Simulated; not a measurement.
Zn₂O: from a guess to a relaxed structure

Level of theory: DFT PBE, scalar-relativistic, plane waves, PAW. Cutoff 420 eV, Gaussian smearing, Γ-centred meshes. Cell and atoms relax first on a coarse mesh, the cell is then made exact in the group found at 0.06 to 0.08 Å, and last on a converged mesh; the steps can't lower the symmetry of their start. No spin polarisation.

The guess for Zn₂O was proposed by analogy with related compounds (P3m1, No. 156). Its size is a guess.

```
Zn O
1.0
     3.10000    0.00000    0.00000
    -1.55000    2.68468    0.00000
     0.00000    0.00000    9.40000
Zn O
4 2
Cartesian
  0.0000 1.7898 2.5850
  1.5500 0.8949 5.1700
  0.0000 0.0000 0.0000
  0.0000 1.7898 7.2850
  0.0000 0.0000 1.9458
  0.0000 1.7898 4.5308
```

The zero of energy is the elements' standard structures at the same level (O₂ as a molecule); no fitted shifts are applied.

Q: What does it relax into?

A: The symmetry stays P3m1 (No. 156). The volume per atom grows by 6.4 %, from 13.0 to 13.9 Å³. The shortest distance goes from 1.90 Å (Zn–O) to 1.95 Å (Zn–O). Conventional cell: a = 3.169 Å, c = 9.570 Å. Zn on its first site is surrounded by 4 O at 1.95–1.99 Å; Zn on its second site is surrounded by 3 O at 2.02 Å and 3 Zn at 2.81 Å; Zn on its third site has 1 O at 1.96 Å and 3 Zn at 2.62 Å; Zn on its fourth site has 3 Zn at 2.62 Å, 3 Zn at 2.81 Å, 1 O at 3.00 Å and 6 Zn at 3.17 Å; O on its first site is surrounded by 4 Zn at 1.96–1.99 Å; 1 more site not described.

```cif
data_structure
_symmetry_space_group_name_H-M 'P3m1'
_symmetry_Int_Tables_number 156
_cell_length_a 3.1692
_cell_length_b 3.1692
_cell_length_c 9.5705
_cell_angle_alpha 90.000
_cell_angle_beta 90.000
_cell_angle_gamma 120.000
_cell_volume 83.25
loop_
_atom_site_label
_atom_site_type_symbol
_atom_site_symmetry_multiplicity
_atom_site_Wyckoff_symbol
_atom_site_fract_x
_atom_site_fract_y
_atom_site_fract_z
_atom_site_occupancy
Zn1 Zn 1 b 0.33333 0.66667 0.27328 1
Zn2 Zn 1 c 0.66667 0.33333 0.56788 1
Zn3 Zn 1 a 0.00000 0.00000 0.98741 1
Zn4 Zn 1 b 0.33333 0.66667 0.79113 1
O1 O 1 a 0.00000 0.00000 0.19188 1
O2 O 1 b 0.33333 0.66667 0.47742 1
```

Q: How does it come out in energy, and is it a metal?

A:

| Quantity | Value |
| --- | --- |
| Formation energy | −0.82 eV/atom |
| Gap on the 12×12×4 mesh of the 6-atom cell | 0 eV (a metal) |

A negative formation energy is needed for stability but isn't enough: competing phases decide.

The last run used Gaussian smearing of 0.10 eV. Symmetry constrained the relaxation, so the result can be a saddle point.

Wall time of the runs with 6 atoms in the input, where recorded: PBE single point (2 runs), 34 to 35 s each; PBE cell relaxation (2 runs), 86 s to 5.6 min each. They ran on one thread of Intel Xeon at 2.5 GHz (Skylake/Cascade Lake). Launch command: `dft run input.yaml --threads 1 --pin off --max-ram 2560MiB --backend cpu --events-out ev --progress --plain --runs-dir out`. The times give a sense of scale, and aren't a controlled comparison. The hosts were shared with other jobs. The program was a development build.
